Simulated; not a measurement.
This In₆As structure is the end of a relaxation. The cell was found from a structure generator's guess, not taken from experiment.

These are results of DFT PBE, scalar-relativistic, plane waves, PAW, not measurements. Cutoff 420 eV, Γ-centred mesh, Gaussian smearing, no spin polarisation.

```
In As
1.0
     6.17666    0.00000    0.00000
    -3.08833    5.34914    0.00000
     0.00000    0.00000    5.81011
In As
6 1
Direct
  0.33333 0.66667 0.00000
  0.66667 0.33333 0.00000
  0.50000 0.00000 0.50000
  0.00000 0.50000 0.50000
  0.50000 0.50000 0.50000
  0.00000 0.00000 0.00000
  0.00000 0.00000 0.50000
```

Energies over the elements count from the elements' standard structures at the same level, with no fitted energy shifts.

Question: Find its symmetry and describe it.

Answer: P6/mmm (No. 191). Conventional cell: a = 6.177 Å, c = 5.810 Å. Around In on a site of symmetry -6m2 lie 12 In at 3.41–3.57 Å; around In on a site of symmetry mmm lie 4 In at 3.09 Å, 2 As at 3.09 Å and 4 In at 3.41 Å; around In on a site of symmetry 6/mmm lie 2 As at 2.91 Å and 6 In at 3.57 Å; around As lie 2 In at 2.91 Å and 6 In at 3.09 Å.

Question: What is its formation energy per atom?

Answer: +0.08 eV/atom. The separate elements lie lower, so it is unstable against them.

Question: Is it a metal?

Answer: Yes, bands cross the Fermi level on the 6×6×6 mesh.

The last run used a 6×6×6 mesh for its 7-atom cell and Gaussian smearing of 0.10 eV. The cell is a metal run without spin; a magnetic state may lie lower. The reference form of As is held partly by dispersion forces, which this level lacks. A structure relaxed within its symmetry needn't be a true minimum. Another cell of the same search, in R-3, lies 67 meV/atom lower, so this cell isn't the stable form at this level.

Run times: 3 of the runs behind this (PBE cell relaxation; inputs of 7 atoms) took 93 s to 4 min of wall time each, on one thread of Intel Xeon at 2.7 GHz. Launch command: `dft run input.yaml --threads 1 --pin off --max-ram 2560MiB --backend cpu --events-out ev --progress --plain --runs-dir out`. The hosts were shared with other jobs. The program was a development build.
